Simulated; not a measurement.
Method: DFT PBE, scalar-relativistic, plane waves, PAW. All cells share a 420 eV cutoff and Γ-centred k meshes spaced at most about 0.3 Å⁻¹ (about 0.25 or finer for metals, 2π included). No spin polarisation.

These are static total energies at zero pressure.

Compare these two cells of LiP2, each relaxed at this level.

A. Space group Pmmn (No. 59), orthorhombic, a = 3.315 Å, b = 7.647 Å, c = 4.157 Å. Li has 8 P at 2.65–2.80 Å and 2 Li at 3.32 Å; P has 2 P at 2.19 Å and 4 Li at 2.65–2.80 Å.

B. Space group P6_422 (No. 181), hexagonal, a = 4.747 Å, c = 7.842 Å. Around Li lie 2 Li at 2.61 Å, 4 P at 2.61 Å and 4 P at 2.82 Å; around P lie 1 P at 2.19 Å, 2 P at 2.41 Å, 2 Li at 2.61 Å and 2 Li at 2.82 Å.

**Question.** Which would you expect to be lower, and how large is the difference?

**Answer.** A is lower, by 119 meV/atom. A has space group Pmmn (No. 59), 17.6 Å³/atom and no gap on its mesh; B has space group P6_422 (No. 181), 17.0 Å³/atom and no gap. A holds P–P chains (shortest 2.19 Å); B holds P–P bonds in all directions (shortest 2.19 Å). The lower one is the more open, so pressure narrows the difference. Both come from invented guesses.

In P6_422 an odd number of electrons in the primitive cell allows no gap without spin; a larger cell or a magnetic state could open one. Cells relaxed within their symmetry can be saddle points.
